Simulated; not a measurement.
CSnHF (chair-type functionalised monolayer) at its r2SCAN geometry, run at 4 levels of theory. Note: simulated data, non-magnetic, for a generated structure that need not be the stable one.

The LDA input:
```yaml
crystal:
  lattice:
    - [3.6049600899, 0.0, 0.0]
    - [-1.802480045, 3.1219870174, 0.0]
    - [0.0, 0.0, 30.831333336]
  atoms:
    - { symbol: C, position: [0.3333333333, 0.6666666667, 0.3346044688] }
    - { symbol: Sn, position: [0.6666666667, 0.3333333333, 0.3150235825] }
    - { symbol: H, position: [0.3333333333, 0.6666666667, 0.3702465417] }
    - { symbol: F, position: [0.6666666667, 0.3333333333, 0.2535150321] }
  periodic: [true, true, false]
kpoints:
  mp_grid: { grid: [12, 12, 1] }
  band_path:
    path: [[0.0, 0.0, 0.0], [0.5, 0.0, 0.0], [0.3333333333, 0.3333333333, 0.0]]
    npoints: 1
hamiltonian:
  xc: lda
scf:
  occupations: { method: fixed }
  n_extra_bands: 5
output:
  forces: true
  stress: true
  eigenvalues: true
  write_density: true
  write_potential: true
  elf: true
  volumetric_format: npy
```

Main results, then, where recorded, the levels near the gap in eV from the Fermi energy (columns number the bands from 0), one row a point of the path (Γ, M, K):
```
Crystal: 4 atoms, lattice volume = 346.996 Å³
Symmetry: 6 space group operations
Space group: P3m1 (ITA 156)
```
```
Basis set: ecut = 420 eV, 6703 PW (Γ)
k-points: 19 of 144 (time reversal used)
SCF 1 converged in 8 iterations: F = -6930.520630 eV  dr2 = 3.67e-8
Free energy (F): -6930.520630 eV
Fermi energy:    -6.837975 eV
--- Forces (eV/Å), atoms counted from 1 ---
  atom   1  C       0.00000      0.00000    -0.40930
  atom   2  Sn      0.00000      0.00000    -0.05046
  atom   3  H       0.00000      0.00000      0.23808
  atom   4  F       0.00000      0.00000      0.22033
--- 2D stress c σ (N/m, compression-positive) ---
       -1.324243       0.000000       0.000000
        0.000000      -1.324243       0.000000
        0.000000       0.000000       0.000000
  P = ½ c Tr σ = -1.3242 N/m
```
```tsv
band_9	band_10	band_11	band_12	band_13	band_14	band_15
-2.047	-2.047	0.000	0.000	1.922	3.807	4.552
-3.063	-2.464	-2.213	-1.223	3.571	4.519	6.786
-3.930	-3.092	-2.064	-1.989	5.249	6.172	6.339
```

LDA gives a direct gap of 1.92 eV at Γ.

r2SCAN. Against the first input these blocks differ (the band path and keys that only write files left aside):
```yaml
hamiltonian:
  xc: r2scan
```

```
Basis set: ecut = 500 eV, 8897 PW (Γ)
k-points: 19 of 144 (time reversal used)
SCF 1 converged in 8 iterations: F = -7115.068381 eV  dr2 = 2.22e-8
Free energy (F): -7115.068381 eV
Fermi energy:    -6.795375 eV
--- Forces (eV/Å), atoms counted from 1 ---
  atom   1  C       0.00000      0.00000      0.00145
  atom   2  Sn      0.00000      0.00000      0.00117
  atom   3  H       0.00000      0.00000    -0.00091
  atom   4  F       0.00000      0.00000    -0.00232
--- 2D stress c σ (N/m, compression-positive) ---
        0.001627       0.000000       0.000000
        0.000000       0.001627       0.000000
        0.000000       0.000000       0.000000
  P = ½ c Tr σ = 0.0016 N/m
```
```tsv
band_9	band_10	band_11	band_12	band_13	band_14	band_15
-2.319	-2.319	0.000	0.000	2.281	4.111	4.687
-3.211	-2.672	-2.485	-1.339	4.000	5.124	7.366
-4.087	-3.215	-2.345	-2.225	5.927	6.747	6.978
```

With r2SCAN the gap is 2.28 eV and direct, at Γ. The mean stress is close to zero (0.00 N/m).

Q: Another run on the same cell gave
```
Basis set: ecut = 420 eV, 6703 PW (Γ)
k-points: 7 of 36 (time reversal used)
SCF 1 stopped early in 6 iterations: F = -7100.471108 eV  dr2 = 2.51e-4
SCF 2 stopped early in 6 iterations: F = -7100.281442 eV  dr2 = 2.72e-6
hybrid outer 1: dexx = +9.100e-3 eV, tail = 3.48e-5 eV
SCF 3 converged in 4 iterations: F = -7100.281410 eV  dr2 = 5.57e-8
hybrid outer 2: dexx = +3.332e-7 eV, tail = 1.28e-7 eV, Δε = 2.88e-3 eV
Free energy (F): -7100.281410 eV
Fermi energy:    -7.199970 eV
```
```tsv
band_18	band_19	band_20	band_21	band_22	band_23	band_24	band_25	band_26	band_27	band_28	band_29	band_30	band_31
-3.048	-3.048	-2.989	-2.989	-0.097	-0.097	0.000	0.000	2.813	2.813	4.285	4.285	4.913	4.913
-3.680	-3.680	-3.297	-3.297	-3.107	-3.107	-1.547	-1.547	4.581	4.581	5.684	5.684	7.492	7.492
-4.540	-4.383	-3.670	-3.665	-2.992	-2.959	-2.823	-2.755	6.548	6.550	7.243	7.305	7.681	7.686
```
Which level of theory and mesh gave it?

A: It is HSE06+SOC, judged by the exchange loop and the size of the gap (a near hybrid could fit too), on 6×6×1; the blocks that differ from the first input, but for the band path:
```yaml
kpoints:
  mp_grid: { grid: [6, 6, 1] }
hamiltonian:
  xc: hse06
scf:
  occupations: { method: fixed }
  n_extra_bands: 10
magnetization:
  noncollinear: true
  spin_orbit: true
output:
  eigenvalues: true
```
The HSE06+SOC gap is direct at Γ: 2.81 eV.

PBE0. Against the first input these blocks differ (the band path and keys that only write files left aside):
```yaml
kpoints:
  mp_grid: { grid: [6, 6, 1] }
hamiltonian:
  xc: pbe0
```

```
Basis set: ecut = 420 eV, 6703 PW (Γ)
k-points: 7 of 36 (time reversal used)
SCF 1 stopped early in 4 iterations: F = -7098.328050 eV  dr2 = 2.37e-4
Exchange kernel: α = 0.2500, full range, Wigner–Seitz truncation, v(0) = 18173.7704 eV·Å³, q-mesh 6×6×1
SCF 2 stopped early in 7 iterations: F = -7101.723252 eV  dr2 = 2.93e-6
hybrid outer 1: dexx = +1.265e-2 eV, tail = 4.11e-5 eV
SCF 3 converged in 5 iterations: F = -7101.723286 eV  dr2 = 3.36e-10
hybrid outer 2: dexx = +5.932e-7 eV, tail = 1.67e-8 eV, Δε = 3.84e-3 eV, ΔF = 1.15e-2 eV/Å
SCF 4 converged in 2 iterations: F = -7101.723286 eV  dr2 = 1.07e-10
hybrid outer 3: dexx = +3.359e-10 eV, tail = 2.44e-10 eV, Δε = 5.33e-5 eV, ΔF = 5.42e-5 eV/Å
Free energy (F): -7101.723286 eV
Fermi energy:    -7.607581 eV
--- Forces (eV/Å), atoms counted from 1 ---
  atom   1  C       0.00000      0.00000    -0.00692
  atom   2  Sn      0.00000      0.00000    -0.10145
  atom   3  H       0.00000      0.00000    -0.03705
  atom   4  F       0.00000      0.00000      0.14551
--- 2D stress c σ (N/m, compression-positive) ---
       -0.334169       0.000000       0.000000
        0.000000      -0.334169       0.000000
        0.000000       0.000000       0.000000
  P = ½ c Tr σ = -0.3342 N/m
```
```tsv
band_9	band_10	band_11	band_12	band_13	band_14	band_15
-3.020	-3.020	0.000	0.000	3.536	4.862	5.440
-3.675	-3.300	-3.111	-1.523	5.336	6.446	8.182
-4.483	-3.667	-2.978	-2.796	7.324	8.032	8.471
```

With PBE0 the gap is 3.54 eV and direct, at Γ. The mean stress, -0.3 N/m, is small, and the program warns that its thresholds are loose for a hybrid's stress.

The hybrids run on coarser meshes, which limits their stresses and small splittings of levels.

Totals of different functionals, or with and without spin-orbit coupling, can't be compared.

Only the levels marked +SOC include spin-orbit coupling.

The meshes of the hybrids are coarse, so their gaps aren't converged to the digits shown.

For some runs the program warns that the potential is rough where the density is thin, which bears on empty states near the vacuum.

Cost: 7 timed runs behind this (inputs of 4 atoms) took 5.4 s to 7.8 min of wall time each (median 26 s), on 4 threads of Arm Neoverse V2. For example: LDA single point, 5.4 s; PBE band structure, 7.4 s; r2SCAN single point, 11 s; PBE relaxation, 26 s; r2SCAN relaxation, 33 s; PBE0 single point, 2.2 min. Launch command: `dft run input.yaml --threads 4 --pin off --max-ram 5529MiB --backend cpu --events-out ev --progress --plain --runs-dir out`. This isn't a like-for-like benchmark. The hosts were shared, and the program was a development build.
